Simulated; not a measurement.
An input:

```yaml
crystal:
  lattice:
    - [-1.8962639295, 1.8962639295, 1.8962639295]
    - [1.8962639295, -1.8962639295, 1.8962639295]
    - [1.8962639295, 1.8962639295, -1.8962639295]
  atoms:
    - { symbol: Sb, position: [0.0, 0.0, 0.0] }
hamiltonian:
  xc: pbe
  pseudopotentials:
    kind: paw
    paw:
      Sb: "pseudopotentials/Sb.paw"
basis:
  ecutwfc: 420
  fft_grid_basis: typed
kpoints:
  mp_grid: { grid: [13, 13, 13], shift: [0, 0, 0] }
magnetization:
  spin_polarized: false
scf:
  occupations: { method: fermi_dirac, width: 0.1 }
  lower_state_search: "off"
output:
  stress: true
```

Terminal output

```
Engine: dft, x86_64-unknown-linux-gnu
Pseudopotentials: kind: paw
Pseudopotential: Sb, paw, valence charge 15, recommended cutoff 420 eV (normal) 
Functional definition: PBE
  parameter kappa = 0.804
  parameter beta = 0.06672455060314922
  exchange = pbe_x(kappa = kappa, mu = beta*pi^2/3)
  correlation = pbe_c(beta = beta)
Crystal: 1 atoms, lattice volume = 27.274 Å³
Basis set: ecut = 420 eV, 555 PW (Γ)
Bands: 12, of which v1, the nominal top of the filled ones, is band 8 counted from 1 (7 counted from 0)
Symmetry: 48 space group operations
Space group: Im-3m (ITA 229), of the structure as read, at distance tolerance 3.0e-5 Å
k-points: 84 of 2197
Non-local potential: Sb, projectors of the file, l = 0: 2, l = 1: 2, l = 2: 2, l = 3: 2
PAW form: soft (Blöchl's): semilocal exchange-correlation on the pseudo side does not see the compensation charge
PAW one-centre angular grid: Sb, 590 points (default); XC on 64 Gauss nodes
Initial density: superposition of atomic densities (neutral atoms: chi_scale 0, normalization atom), corrected by the library's trained network
Initial wavefunctions: pseudopotential atomic-orbital guess
Functional: x = pbe(κ = 0.804, μ = 0.2195149727645171), c = pbe(β = 0.06672455060314922)
SCF iter   1: F=—  HF=-6484.265644 eV  |F-HF|=—  |Δ(HF+E_count)|=         —  Δρ=8.16e-4  dr2=7.64e-5  ethr=1.77e-3  ⟨swp⟩=5.0  Hψ=5863  notcnv=0
SCF iter   2: F=—  HF=-6484.265165 eV  |F-HF|=—  |Δ(HF+E_count)|=   4.79e-4  Δρ=5.17e-4  dr2=4.56e-5  ethr=5.09e-7  ⟨swp⟩=2.6  Hψ=2397  notcnv=0
SCF iter   3: F=—  HF=-6484.265185 eV  |F-HF|=—  |Δ(HF+E_count)|=   2.05e-5  Δρ=3.49e-4  dr2=2.22e-5  ethr=3.04e-7  ⟨swp⟩=1.5  Hψ=1128  notcnv=0
SCF iter   4: F=—  HF=-6484.265209 eV  |F-HF|=—  |Δ(HF+E_count)|=   2.34e-5  Δρ=7.58e-5  dr2=7.97e-7  ethr=1.48e-7  ⟨swp⟩=2.4  Hψ=1569  notcnv=0
iter 5 did not close the SCF: its close was put off for the readings that it lacked (scf_convergence_deferred on its scf_iter line)
SCF iter   5: F=-6484.265208 eV  HF=-6484.265208 eV  |F-HF|=1.11e-8  |Δ(HF+E_count)|=   7.40e-7  Δρ=1.10e-5  dr2=1.79e-8  ethr=5.31e-9  ⟨swp⟩=2.0  Hψ=1627  notcnv=0
SCF iter   6: F=-6484.265208 eV  HF=-6484.265208 eV  |F-HF|=3.35e-10  |Δ(HF+E_count)|=   3.52e-9  Δρ=1.61e-6  dr2=4.70e-10  ethr=1.19e-10  ⟨swp⟩=2.0  Hψ=3241  notcnv=0
SCF 1 converged in 6 iterations: F = -6484.265208 eV  dr2 = 4.70e-10
SCF converged after 6 iterations
Free energy (F): -6484.265208 eV
Harris-Foulkes:  -6484.265208 eV  (|F-HF|=3.35e-10)
Internal energy: -6484.241030 eV  (E = F + TS)
E sigma→0 (E₀):  -6484.253119 eV
Entropy (-TS):   -0.024178 eV (-24.178 meV/atom)
Fermi energy:    11.348487 eV
--- Per-component energies (eV) ---
  E_band       = -147.262118
  E_kinetic    = 206.357084
  E_local      = -1443.375261  (includes V_loc(G=0)·N_el)
  E_nonlocal   = 361.508164
  E_hartree    = 658.705619
  E_xc         = -138.428689
  E_vxc        = -96.210901  (∫ρ·V_xc dr)
  E_paw        = -4574.526802  (= ΣΔE_a)
  E_vpaw       = -492.952407  (= ΣTr[D̂ρ^β])
  E_aug_tail   = -0.000001  (compensation charges beyond the density's cutoff)
  E_ewald      = -1554.481143
  E_smearing   = -0.024178  (= −TS)
  E_closure    = 0.000000  (closes the sum)
  Σ components = -6484.265208   (vs F -6484.265208, Δ=0.00e0)
--- Stress (GPa, compression-positive) ---
       -0.126347      -0.000000       0.000000
       -0.000000      -0.126347      -0.000000
       -0.000000       0.000000      -0.126347
  P = ⅓ Tr σ = -0.1263 GPa (-1.263 kbar)
```

Timing: the PBE equation of state behind this took 2.5 s of wall time on one thread (processor not recorded). The program was a development build.
